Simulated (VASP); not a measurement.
# CoO with r2SCAN + rVV10: from relaxation to properties, part 4 of 10

Wanted: the relaxed cell of CoO and its properties. The start is a cell from a database of measured crystal structures.

VASP 6.6.1, plane waves and PAW; the level of theory is named at each step.

So far. Step 4 (Magnetic order: antiferromagnetic, q = (1/2, 1/2, 1/2)): The energy lies +10.8 meV an atom from the first pattern. The run ends antiferromagnetic with a largest moment of 2.59 μB, and the mesh shows no gap.

## Step 5: Magnetic order: antiferromagnetic, q = (1/2, 0, 0)

Level of this step: r2SCAN with rVV10, spin-polarised from an antiferromagnetic start; plane waves and PAW (Co, O) (VASP).

Next, a pattern with opposite moments, which needs a doubled cell; q is given in the reciprocal vectors of the primitive cell.

The input, INCAR:

```
SYSTEM = CoO
PREC = Accurate
ENCUT = 520
EDIFF = 1E-06
NELM = 100
ISMEAR = 0
SIGMA = 0.05
LREAL = .FALSE.
ALGO = Normal
METAGGA = R2SCAN
LUSE_VDW = .TRUE.
IVDW_NL = 2
BPARAM = 11.95
CPARAM = 0.0093
LASPH = .TRUE.
NBANDS = 23
ISPIN = 2
MAGMOM = 2 -2 0 0
LMAXMIX = 4
LORBIT = 11
LWAVE = .FALSE.
LCHARG = .FALSE.
KPAR = 4
ISIF = 2
```

The input, POSCAR:

```
CoO
1.0
   -3.0160000000      3.0160000000      4.2144950754
    1.5080000000     -1.5080000000      2.1072475377
    1.5080000000      1.5080000000     -2.1072475377
Co O
2 2
Direct
    0.0000000000      0.0000000000      0.0000000000
    0.5000000000      0.0000000000      0.0000000000
    0.2500000000      0.5000000000      0.0000000000
    0.7500000000      0.5000000000      0.0000000000
```

The input, KPOINTS:

```
Automatic mesh
0
Gamma
10 10 10
0 0 0
```

Potentials, in the order of the species: Co and O (PBE family, release 64).

The run is started by

```bash
$ mpirun -np 4 vasp_std
```

The program printed:

```text
[... set-up lines as in an earlier step ...]
 entering main loop
       N       E                     dE             d eps       ncg     rms          rms(c)
Total rVV10 correction in eV:      0.7198899    33.1235526
Total rVV10 correction in eV:      0.7198899    33.1235526
Total rVV10 correction in eV:      0.7198899    33.1235526
Total rVV10 correction in eV:      0.7198899    33.1235526
DAV:   1     0.228268010449E+03    0.22827E+03   -0.14431E+04 26208   0.164E+03
DAV:   2    -0.270616354737E+02   -0.25533E+03   -0.23260E+03 27512   0.357E+02
DAV:   3    -0.524084392281E+02   -0.25347E+02   -0.24273E+02 30746   0.132E+02
DAV:   4    -0.530192742036E+02   -0.61083E+00   -0.60860E+00 29585   0.213E+01
DAV:   5    -0.530424803298E+02   -0.23206E-01   -0.23203E-01 36617   0.375E+00    0.239E+01
Total rVV10 correction in eV:      0.7138323    33.1235538
Total rVV10 correction in eV:      0.7138323    33.1235538
Total rVV10 correction in eV:      0.7138323    33.1235538
Total rVV10 correction in eV:      0.7138323    33.1235538
DAV:   6    -0.431160390766E+02    0.99264E+01   -0.49499E+01 34535   0.118E+02    0.304E+01
Total rVV10 correction in eV:      0.7225621    33.1235535
Total rVV10 correction in eV:      0.7225621    33.1235535
Total rVV10 correction in eV:      0.7225621    33.1235535
Total rVV10 correction in eV:      0.7225621    33.1235535
DAV:   7    -0.414093238571E+02    0.17067E+01   -0.19447E+01 29720   0.808E+01    0.122E+01
Total rVV10 correction in eV:      0.7325084    33.1235537
Total rVV10 correction in eV:      0.7325084    33.1235537
Total rVV10 correction in eV:      0.7325084    33.1235537
Total rVV10 correction in eV:      0.7325084    33.1235537
DAV:   8    -0.415726610009E+02   -0.16334E+00   -0.17069E+00 29530   0.105E+01    0.657E+00
Total rVV10 correction in eV:      0.7431105    33.1235537
Total rVV10 correction in eV:      0.7431105    33.1235537
Total rVV10 correction in eV:      0.7431105    33.1235537
Total rVV10 correction in eV:      0.7431105    33.1235537
DAV:   9    -0.418675278230E+02   -0.29487E+00   -0.23068E+00 40954   0.151E+01    0.304E+00
Total rVV10 correction in eV:      0.7410036    33.1235537
Total rVV10 correction in eV:      0.7410036    33.1235537
Total rVV10 correction in eV:      0.7410036    33.1235537
Total rVV10 correction in eV:      0.7410036    33.1235537
DAV:  10    -0.419741286046E+02   -0.10660E+00   -0.24083E-01 38221   0.826E+00    0.189E+00
Total rVV10 correction in eV:      0.7411142    33.1235537
Total rVV10 correction in eV:      0.7411142    33.1235537
Total rVV10 correction in eV:      0.7411142    33.1235537
Total rVV10 correction in eV:      0.7411142    33.1235537
DAV:  11    -0.420423352806E+02   -0.68207E-01   -0.81543E-02 39577   0.484E+00    0.116E+00
Total rVV10 correction in eV:      0.7427895    33.1235537
Total rVV10 correction in eV:      0.7427895    33.1235537
Total rVV10 correction in eV:      0.7427895    33.1235537
Total rVV10 correction in eV:      0.7427895    33.1235537
DAV:  12    -0.420709858081E+02   -0.28651E-01   -0.21107E-02 39098   0.217E+00    0.700E-01
Total rVV10 correction in eV:      0.7430656    33.1235537
Total rVV10 correction in eV:      0.7430656    33.1235537
Total rVV10 correction in eV:      0.7430656    33.1235537
Total rVV10 correction in eV:      0.7430656    33.1235537
DAV:  13    -0.420759407065E+02   -0.49549E-02   -0.73440E-03 40590   0.121E+00    0.399E-01
Total rVV10 correction in eV:      0.7433019    33.1235537
Total rVV10 correction in eV:      0.7433019    33.1235537
Total rVV10 correction in eV:      0.7433019    33.1235537
Total rVV10 correction in eV:      0.7433019    33.1235537
DAV:  14    -0.420797712151E+02   -0.38305E-02   -0.55260E-03 38591   0.822E-01    0.146E-01
Total rVV10 correction in eV:      0.7434863    33.1235537
Total rVV10 correction in eV:      0.7434863    33.1235537
Total rVV10 correction in eV:      0.7434863    33.1235537
Total rVV10 correction in eV:      0.7434863    33.1235537
DAV:  15    -0.420801557972E+02   -0.38458E-03   -0.63794E-04 39366   0.357E-01    0.632E-02
Total rVV10 correction in eV:      0.7434382    33.1235537
Total rVV10 correction in eV:      0.7434382    33.1235537
Total rVV10 correction in eV:      0.7434382    33.1235537
Total rVV10 correction in eV:      0.7434382    33.1235537
DAV:  16    -0.420802121160E+02   -0.56319E-04   -0.94469E-05 38108   0.136E-01    0.395E-02
Total rVV10 correction in eV:      0.7434166    33.1235537
Total rVV10 correction in eV:      0.7434166    33.1235537
Total rVV10 correction in eV:      0.7434166    33.1235537
Total rVV10 correction in eV:      0.7434166    33.1235537
DAV:  17    -0.420802693548E+02   -0.57239E-04   -0.22148E-04 39673   0.106E-01    0.277E-02
Total rVV10 correction in eV:      0.7434327    33.1235537
Total rVV10 correction in eV:      0.7434327    33.1235537
Total rVV10 correction in eV:      0.7434327    33.1235537
Total rVV10 correction in eV:      0.7434327    33.1235537
DAV:  18    -0.420803390311E+02   -0.69676E-04   -0.41649E-04 37921   0.139E-01    0.263E-02
Total rVV10 correction in eV:      0.7434287    33.1235537
Total rVV10 correction in eV:      0.7434287    33.1235537
Total rVV10 correction in eV:      0.7434287    33.1235537
Total rVV10 correction in eV:      0.7434287    33.1235537
DAV:  19    -0.420803545260E+02   -0.15495E-04   -0.39381E-05 35559   0.472E-02    0.251E-02
Total rVV10 correction in eV:      0.7434188    33.1235537
Total rVV10 correction in eV:      0.7434188    33.1235537
Total rVV10 correction in eV:      0.7434188    33.1235537
Total rVV10 correction in eV:      0.7434188    33.1235537
DAV:  20    -0.420804097733E+02   -0.55247E-04   -0.88903E-04 39268   0.250E-01    0.193E-02
Total rVV10 correction in eV:      0.7434250    33.1235537
Total rVV10 correction in eV:      0.7434250    33.1235537
Total rVV10 correction in eV:      0.7434250    33.1235537
Total rVV10 correction in eV:      0.7434250    33.1235537
DAV:  21    -0.420804435367E+02   -0.33763E-04   -0.20505E-03 39425   0.390E-01    0.845E-03
Total rVV10 correction in eV:      0.7434383    33.1235537
Total rVV10 correction in eV:      0.7434383    33.1235537
Total rVV10 correction in eV:      0.7434383    33.1235537
Total rVV10 correction in eV:      0.7434383    33.1235537
DAV:  22    -0.420804553057E+02   -0.11769E-04   -0.12759E-04 40041   0.855E-02    0.464E-03
Total rVV10 correction in eV:      0.7434359    33.1235537
Total rVV10 correction in eV:      0.7434359    33.1235537
Total rVV10 correction in eV:      0.7434359    33.1235537
Total rVV10 correction in eV:      0.7434359    33.1235537
DAV:  23    -0.420804617626E+02   -0.64569E-05   -0.14127E-05 24510   0.379E-02    0.201E-03
Total rVV10 correction in eV:      0.7434351    33.1235537
Total rVV10 correction in eV:      0.7434351    33.1235537
Total rVV10 correction in eV:      0.7434351    33.1235537
Total rVV10 correction in eV:      0.7434351    33.1235537
DAV:  24    -0.420804618845E+02   -0.12185E-06   -0.17998E-06 13998   0.139E-02
Total rVV10 correction in eV:      0.7434311    33.1235537
Total rVV10 correction in eV:      0.7434311    33.1235537
Total rVV10 correction in eV:      0.7434311    33.1235537
Total rVV10 correction in eV:      0.7434311    33.1235537
Total rVV10 correction in eV:      0.7434333    33.1235537
Total rVV10 correction in eV:      0.7434333    33.1235537
Total rVV10 correction in eV:      0.7434333    33.1235537
Total rVV10 correction in eV:      0.7434333    33.1235537
   1 F= -.42080462E+02 E0= -.42080462E+02  d E =-.317940E-19  mag=    -0.0000
```

Wall time 5.6 min (4 MPI ranks of Intel Xeon 6975P-C (Granite Rapids), shared host); peak memory 2.3 GiB.

OUTCAR, selected parts (step 5):

```text
   k-points           NKPTS =    282   k-points in BZ     NKDIM =    282   number of bands    NBANDS=     23

   ENCUT  =  520.0 eV  38.22 Ry    6.18 a.u.  11.15  5.57  5.57*2*pi/ulx,y,z

   NELECT =      30.0000    total number of electrons

 E-fermi :   8.0806

 spin component 1
 k-point     1 :       0.0000    0.0000    0.0000
  band No.  band energies     occupation
    ...
     11       5.1309      1.00000
     12       5.8525      1.00000
     13       5.8791      1.00000
     14       6.8616      1.00000
     15       6.8825      1.00000
     16       8.8531      0.00000
     17       9.6510      0.00000
     18      10.6455      0.00000
     19      10.6825      0.00000
     20      13.5919      0.00000
    ...

 k-point     2 :       0.1000    0.0000    0.0000
  band No.  band energies     occupation
    ...
     11       5.1391      1.00000
     12       6.0041      1.00000
     13       6.0294      1.00000
     14       6.8514      1.00000
     15       6.8716      1.00000
     16       8.8343      0.00000
     17       9.8391      0.00000
     18      10.6212      0.00000
     19      10.6568      0.00000
     20      13.5860      0.00000
    ...

  Total       -1.0889017     -1.2751708     -0.7929999      0.0000000     -0.0630729      0.0000000
  in kB      -45.5083448    -53.2930688    -33.1417556      0.0000000     -2.6359977      0.0000000
  external PRESSURE =     -43.9810564 kB  Pullay stress =       0.0000000 kB

 POSITION                                       TOTAL-FORCE (eV/Angst)
 -----------------------------------------------------------------------------------
      0.00000      0.00000      0.00000        -0.000000      0.000000     -0.000000
     -1.50800      1.50800      2.10725         0.000000     -0.000000      0.000000
      0.00000      0.00000      2.10725        -0.000000     -0.000000     -0.000000
     -1.50800      1.50800      4.21450        -0.000000      0.000000     -0.000000
 -----------------------------------------------------------------------------------
    total drift:                                0.000000      0.000000     -0.000000

  FREE ENERGIE OF THE ION-ELECTRON SYSTEM (eV)
  ---------------------------------------------------
  free  energy   TOTEN  =       -42.0804618845 eV

  energy  without entropy=      -42.0804618845  energy(sigma->0) =      -42.08046188

 magnetization (x)
# of ion       s       p       d       tot
------------------------------------------
    1        0.009   0.004   2.577   2.589
    2       -0.009  -0.004  -2.577  -2.589
    3        0.000   0.000   0.000   0.000
    4        0.000   0.000   0.000   0.000
--------------------------------------------------
tot          0.000   0.000   0.000   0.000

[... 15 further parts left out ...]
```

The gap is read on the k-mesh alone, so it is an upper bound where the band edges lie off the mesh. At this level the cell is under a tension of 4.4 GPa, so at these settings it is away from equilibrium.

Numbers from this step:

```yaml
irreducible_k_points: 282
symmetry_operations: 4
free_energy_toten: -42.08 eV
fermi_energy: 8.081 eV
pressure: -4.398 GPa
metallic: no
valence_top_at_k: 0, 0.5, 0.5
conduction_bottom_at_k: 0.5, 0, 0
least_direct_gap_at_k: 0, -0.4, 0.4
gap_on_the_k_mesh: 0.8454 eV
least_direct_gap_on_the_k_mesh: 1.403 eV
```

Spin moment in the PAW sphere by atom:

| atom | spin moment in the PAW sphere (μB) |
| --- | --- |
| Co1 | 2.59 |
| Co2 | -2.59 |
| O3 | 0.00 |
| O4 | 0.00 |

The energy lies -151.1 meV an atom from the first pattern. The run ends antiferromagnetic with a largest moment of 2.59 μB, and the mesh shows a gap of 0.85 eV.

## Step 6: The orders side by side

This step: collinear orders at r2SCAN; plane waves and PAW (VASP 6.6.1).

Derived from the runs above.

Patterns, by row:

```csv
start,atoms,energy less that of the first (meV/atom),largest site moment (μB),end state
ferromagnetic,2,0,2.7,ferromagnetic
"antiferromagnetic, q = (0, 0, 1/2)",4,-1.7,2.62,antiferromagnetic
"antiferromagnetic, q = (1/2, 1/2, 1/2)",4,10.8,2.59,antiferromagnetic
"antiferromagnetic, q = (1/2, 0, 0)",4,-151.1,2.59,antiferromagnetic
```

The session goes on in the lowest magnetic state found: antiferromagnetic, q = (1/2, 0, 0). The next one lies 149.4 meV an atom higher.

(Continued in part 5 of 10.)

[Lines on the potential files, build, host, timing and source positions are cut from VASP's logs without a mark.]

[Logs are printed without paths, hosts, clocks, repeated set-up lines and the standing remarks that a program may print on its own settings, such as how far it seeks lower states.]

[Hosts, paths, dates, database ids (printed as entryN), source tags and the programs' standing remarks are cut or masked in the printed files.]

[A measured line is paired with the nearest computed mode of its activity, which favours agreement.]

[In band tables of VASP the shares of atoms and orbitals are scaled to a sum of 1 inside the atoms' spheres.]
